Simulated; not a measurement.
Method: DFT PBE, scalar-relativistic, plane waves, PAW. Settings: cutoff 420 eV, Γ-centred meshes spaced at most about 0.3 Å⁻¹, and about 0.25 Å⁻¹ or finer for metals (2π included), Gaussian smearing. No spin polarisation.

These are static total energies at zero pressure.

Compare these two cells of ZrTi3Si8, each relaxed at this level.

A.

```xyz
12
Lattice="2.4470 -4.1973 0.0000 2.4470 4.1973 0.0000 0.0000 0.0000 8.6747" Properties=species:S:1:pos:R:3 pbc="T T T"
Zr    2.4470    0.0000    0.0000
Ti    0.0000    0.0000    4.3374
Ti    1.2235    2.0986    2.1831
Ti    1.2235   -2.0986    6.4916
Si    2.4470    2.8462    0.0000
Si    2.4470   -1.3680    4.3374
Si    2.4470   -2.8462    0.0000
Si    2.4470    1.3680    4.3374
Si    1.2031   -0.7531    2.2199
Si    3.6909   -0.7531    6.4548
Si    3.6909    0.7531    2.2199
Si    1.2031    0.7531    6.4548
```

B.

```xyz
12
Lattice="4.1967 -4.3394 0.0000 4.1967 4.3394 0.0000 0.0000 0.0000 4.8858" Properties=species:S:1:pos:R:3 pbc="T T T"
Zr    4.1967    0.0000    0.0000
Ti    2.0984    2.1697    3.6733
Ti    2.0984   -2.1697    1.2126
Ti    0.0000    0.0000    2.4429
Si    4.9462   -2.2183    1.2554
Si    4.9462    2.2183    3.6304
Si    3.4472    2.2183    1.2554
Si    3.4472   -2.2183    3.6304
Si    5.6182    0.0000    2.4429
Si    1.3167    0.0000    0.0000
Si    2.7752    0.0000    2.4429
Si    7.0768    0.0000    0.0000
```

Task: Which placement of the atoms is lower in energy, and by how much?

Result: They are level within the accuracy (5 meV/atom apart, with B the lower in these runs). The two share one framework of sites and differ in which element sits where. A has space group C222 (No. 21), 14.8 Å³/atom and no gap on its mesh; B has space group C222 (No. 21), 14.8 Å³/atom and no gap. Counting Si atoms around Ti and Zr (those within 1.25 times the shortest such distance or 1.15 times the sum of covalent radii, 1.27 where that leaves under three; a plus sign parts nearer from farther groups; a slash parts the counts of unlike sites), A and B both have Zr 10, Ti 10/4+6. A holds Si–Si chains (shortest 2.53 Å); B holds Si–Si nets (shortest 2.53 Å). Both come from invented guesses. Shaken at random and relaxed again, A came back. Shaken at random and relaxed again, B came back.

The k mesh leaves some 4 meV/atom of noise in the energy of each metallic cell.
